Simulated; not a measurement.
**Two states of NaVF3**

```
CELL_PARAMETERS angstrom
4.16590 0.00000 0.00000
0.00000 4.16590 0.00000
0.00000 0.00000 8.33181
ATOMIC_POSITIONS crystal
V 0.00000 0.00000 0.00000
V 0.00000 0.00000 0.50000
F 0.50000 0.00000 0.00000
F 0.50000 0.00000 0.50000
F 0.00000 0.50000 0.00000
F 0.00000 0.50000 0.50000
F 0.00000 0.00000 0.25000
F 0.00000 0.00000 0.75000
Na 0.50000 0.50000 0.25000
Na 0.50000 0.50000 0.75000
```

Level: PBE, with U_eff = 5.23 eV on V d (all-electron-ortho-atomic projectors); 420 eV; 6×6×3 Γ-centred mesh; gaussian occupations (width 0.0123 eV); the program, fixed geometry.

State A: V1 up, V2 up (collinear spin). State B: V1 up, V2 down (collinear spin).

**Question.** Compare the two self-consistent states.

**Answer.** State B is lower by 1.3 meV an atom at zero smearing.

| state | free energy (meV/atom) | largest moment in a small sphere (μB) | net moment (μB/cell) | gap on mesh (eV) | pressure (GPa) | largest force (eV/Å) |
| --- | --- | --- | --- | --- | --- | --- |
| A | 1.3 | 2.27 | 6.00 | 1.94 | 0.7 | 0.00 |
| B | 0.0 | 2.27 | 0.00 | 2.05 | 0.7 | 0.00 |

Origin: a known structure type with other elements, at an estimated volume, so it need not be a known compound. Caveats: an odd or shifted mesh can miss the band edges, so this level's true gap may be smaller.

Timing: of two timed runs behind this (inputs of 10 atoms), the shorter needed 46 s of wall time and the longer 54 s, on 2 threads (processor not recorded). The program was a development build.
